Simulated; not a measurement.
# Bands of YbO

```
Yb O
1.0
     0.00000    2.40932    2.40932
     2.40932    0.00000    2.40932
     2.40932    2.40932    0.00000
Yb O
1 1
Direct
  0.00000 0.00000 0.00000
  0.50000 0.50000 0.50000
```

Atoms are numbered in the order listed.

The cell was built from the rocksalt type and relaxed in the same program, and has space group Fm-3m; it needn't be a known or the stable phase.

Semilocal functionals without a Hubbard term describe localised f shells poorly; where the shell is localised, the real material differs.

Spin–orbit coupling is left out, though it moves levels of the heavy atoms by tenths of an eV or more.

Computed with an electronic-structure code, DFT, PBE, all-electron LAPW, scalar-relativistic.

Settings: a Γ-centred 15×15×15 k mesh, Fermi–Dirac smearing of 0.05 eV, basis error target 0.25 meV/atom, no spin polarisation.

Points in fractions of the reciprocal vectors of this cell: Γ (0, 0, 0), X (0.5, 0, 0.5), U (0.625, 0.25, 0.625), K (0.375, 0.375, 0.75), L (0.5, 0.5, 0.5), W (0.5, 0.25, 0.75). The path joins them by straight lines in the order Γ–X–U–K–Γ–L–W–X; legs that retrace an earlier one aren't tabulated. Energies are in eV from the Fermi level.

**Question.** List the levels at L between -14 and 2.5 eV.

**Answer.** -7.30, -5.66 (×2), -0.55, -0.48 (×2), -0.33 (×2), -0.33, -0.29.

**Question.** List the levels at K between -14 and 2.5 eV.

**Answer.** -5.72, -5.18, -5.12, -0.55, -0.45, -0.44, -0.39, -0.37, -0.34, -0.25, 1.16.

**Question.** List the levels at U between -14 and 2.5 eV.

**Answer.** -5.72, -5.18, -5.12, -0.55, -0.45, -0.44, -0.39, -0.37, -0.34, -0.25, 1.16.

**Question.** What is the band gap?

**Answer.** None at this level of theory (metallic, semimetallic, or a small gap that the functional closes).

Run time: the run behind this (2 atoms in its input) needed 73 s (wall time) on one thread (processor not recorded). The program was a development build.
